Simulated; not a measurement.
## O started on an In site in bixbyite In2O3, 80 atoms, charge +1

Theory: DFT, PBEsol, PAW, plane waves.

Command:

```sh
dft run in.yaml --threads 8 --pin off --max-ram 118750MiB --runs-dir r --events-out ev --progress --plain --backend cuda --devices 0,
```

The input less its lattice and atoms:

```yaml
crystal:
  symmetry: { detect: false }
kpoints:
  mp_grid: { grid: [1, 1, 1], shift: [0.25, 0.25, 0.25] }
hamiltonian:
  xc: pbesol
total_charge: 1
scf:
  occupations: { method: fermi_dirac, width: 0.01 }
relax:
  f_tol: 0.03
  max_steps: 80
  escape_saddle: false
  adjacent_minimum: "off"
output:
  forces: true
  eigenvalues: true
  populations: true
  charged_corrections: { epsilon: 9 }
```

Start:

```xyz
80
Lattice="10.1614 0.0000 0.0000 0.0000 10.1614 0.0000 0.0000 0.0000 10.1614" Properties=species:S:1:pos:R:3 pbc="T T T"
In    2.5088    2.5376    2.5244
In    4.6986    0.0055    2.5184
In    0.3669   10.1501    7.6422
In    2.5299    4.7349   10.1368
In    7.6362    0.3466   10.1195
In    0.0180    2.5526    4.7488
In   10.1419    7.6004    0.3574
In    0.3670    5.0857    2.5365
In    2.5587    0.3488    5.0489
In    5.0949    2.5443    0.3630
In    7.6402    5.4052   10.1172
In    2.5065    9.8514    0.0097
In    5.0968    2.5189    5.4540
In    5.4114   10.1043    7.6381
In    9.8161    0.0029    2.5294
In    7.6020    2.4943    2.5620
In    7.6191    4.7183    5.0814
In    2.5302    5.4664    5.0491
In    0.0206    7.5820    5.4283
In   10.1411    2.5689    9.7964
In    2.5411    7.6445    2.5329
In    5.1036    7.5907    4.7076
In    2.5206    2.5575    7.6262
In    4.7531    5.1213    7.6537
In    7.5897    7.5881    7.6301
In    2.5399    7.6250    7.6183
In    7.6261    7.6387    2.5336
In    7.5832    2.5739    7.5833
In    9.8088    5.1035    7.6545
In    7.6120    9.7752    5.0639
In    5.0709    7.6356    9.7902
O     3.9519    1.5574    3.9043
O     6.2181    3.4652    3.8961
O     1.1094    1.5843    6.2735
O     3.8520    3.9501    1.5752
O     3.8861    6.2136    3.5320
O     6.2709    1.1235    1.5761
O     1.5848    3.8609    3.9563
O     3.4945    3.8876    6.1943
O     1.5756    6.3022    1.1341
O     1.1374    3.5202    1.1876
O     1.1617    1.1210    3.5095
O     3.4924    1.2040    1.0941
O     5.3899    5.0586    2.5407
O     6.2347    6.6564    1.2066
O     3.9340    8.6095    1.2369
O     8.5879    9.0037    1.0985
O     6.6611    3.9021    1.1347
O     8.9785    1.1102    8.6383
O     6.6440    1.1698    6.2078
O     8.5821    1.2043    3.9801
O     3.8467    1.1092    6.6509
O     9.0641    3.5236    6.2677
O     9.0484    1.6122    1.1832
O     8.9464    3.9554    3.4864
O     8.9942    6.1921    1.5935
O     1.1422    8.5918    8.9599
O     1.1814    6.1880    6.6710
O     1.1857    3.9999    8.5734
O     1.1160    6.6457    3.8631
O     6.2831    9.0631    3.5231
O     1.1863    9.0446    1.5531
O     3.5207    8.9892    3.9700
O     1.5900    8.9844    6.1860
O     3.5361    6.2744    9.0574
O     3.9778    3.4984    8.9711
O     6.2026    1.5134    8.9655
O     1.5835    1.2049    9.0740
O     9.0673    6.6288    8.9939
O     8.9912    9.0371    6.6702
O     6.6555    8.9931    9.0461
O     6.1785    8.5884    6.2873
O     3.9360    6.6483    6.2508
O     9.0575    8.5921    3.8936
O     6.2836    6.1593    8.5867
O     6.2680    3.9537    6.6208
O     3.8962    9.0430    8.6008
O     8.5985    6.2904    6.1808
O     6.6499    6.2933    3.9798
O     8.5931    3.8713    9.0331
```

Steps:

```json
{"step": "start", "energy less the first (eV)": "0.000", "largest force component (eV/Å)": "1.293"}
{"step": "1", "energy less the first (eV)": "-0.776", "largest force component (eV/Å)": "0.591"}
{"step": "2", "energy less the first (eV)": "-1.046", "largest force component (eV/Å)": "1.022"}
{"step": "3", "energy less the first (eV)": "-1.669", "largest force component (eV/Å)": "2.402"}
{"step": "4", "energy less the first (eV)": "-2.633", "largest force component (eV/Å)": "2.218"}
{"step": "5", "energy less the first (eV)": "-2.990", "largest force component (eV/Å)": "3.746"}
{"step": "6", "energy less the first (eV)": "-3.427", "largest force component (eV/Å)": "0.727"}
{"step": "7", "energy less the first (eV)": "-3.576", "largest force component (eV/Å)": "0.115"}
{"step": "8", "energy less the first (eV)": "-3.584", "largest force component (eV/Å)": "0.058"}
{"step": "9", "energy less the first (eV)": "-3.586", "largest force component (eV/Å)": "0.020"}
```

End:

```
In O
1.0
    10.16144    0.00000    0.00000
     0.00000   10.16144    0.00000
     0.00000    0.00000   10.16144
In O
31 49
Direct
  0.24376 0.24115 0.25428
  0.47048 0.00016 0.25008
  0.03333 0.99996 0.75006
  0.24102 0.47474 0.98908
  0.75287 0.03368 0.99979
  0.99641 0.24734 0.46847
  0.99639 0.75253 0.03150
  0.03664 0.50006 0.25003
  0.25140 0.03014 0.50152
  0.50920 0.24896 0.03130
  0.74554 0.53287 0.00500
  0.25149 0.96981 0.99831
  0.50252 0.24697 0.53501
  0.53701 0.99993 0.74995
  0.96249 0.00007 0.25009
  0.74858 0.25467 0.24822
  0.74527 0.46700 0.49502
  0.24151 0.52554 0.51083
  0.99958 0.74865 0.53319
  0.99952 0.25127 0.96697
  0.24371 0.75905 0.24566
  0.50933 0.75111 0.46843
  0.25083 0.24725 0.75301
  0.46762 0.49997 0.75016
  0.75121 0.74933 0.75012
  0.25097 0.75267 0.74693
  0.74901 0.74536 0.25210
  0.75125 0.25064 0.74998
  0.96060 0.49993 0.74990
  0.75293 0.96636 0.50031
  0.50245 0.75299 0.96519
  0.38831 0.15033 0.38306
  0.61741 0.33408 0.38974
  0.11117 0.15323 0.61874
  0.38371 0.41781 0.17723
  0.38370 0.58267 0.32206
  0.62044 0.10655 0.15277
  0.15546 0.37855 0.39089
  0.34572 0.37912 0.61639
  0.15530 0.62165 0.10913
  0.12169 0.34756 0.11656
  0.11715 0.10450 0.34862
  0.34941 0.12839 0.11091
  0.45965 0.50021 0.24964
  0.61755 0.66585 0.11060
  0.38838 0.84989 0.11692
  0.84596 0.88220 0.11111
  0.65929 0.37104 0.09817
  0.88365 0.11060 0.84611
  0.65692 0.11659 0.61104
  0.84592 0.11765 0.38885
  0.38322 0.10888 0.65514
  0.88795 0.34613 0.61681
  0.89311 0.15664 0.11890
  0.88615 0.39062 0.34504
  0.88602 0.60933 0.15515
  0.11118 0.84658 0.88124
  0.11580 0.61015 0.65765
  0.11565 0.38962 0.84228
  0.12189 0.65251 0.38356
  0.62055 0.89355 0.34708
  0.11704 0.89556 0.15116
  0.34935 0.87165 0.38909
  0.15502 0.88079 0.60852
  0.34574 0.62097 0.88370
  0.38668 0.34981 0.89507
  0.61121 0.15321 0.87894
  0.15502 0.11919 0.89167
  0.88800 0.65381 0.88310
  0.88365 0.88927 0.65402
  0.65683 0.88339 0.88925
  0.61126 0.84668 0.62106
  0.38711 0.65031 0.60497
  0.89333 0.84347 0.38124
  0.61677 0.61060 0.84384
  0.61678 0.38946 0.65657
  0.38325 0.89114 0.84480
  0.84634 0.61694 0.60935
  0.65951 0.62902 0.40182
  0.84640 0.38301 0.89065
```

Self-consistency was reached.

Time: 16 s of wall time on one NVIDIA GB300 with 8 processor threads, on a host shared with other runs; peak host memory 2.1 GiB.

(1) How much energy did the relaxation gain, and which atom moved most?

The run had no spin, and a state with a moment may lie lower. The one k point has no symmetry partners, which can distort the end along one axis.

## Answers

(1) 3.59 eV in 9 steps, from a start with small random displacements; atom 44 (O) moved 0.72 Å, the median atom 0.06 Å (drift of the whole cell removed).
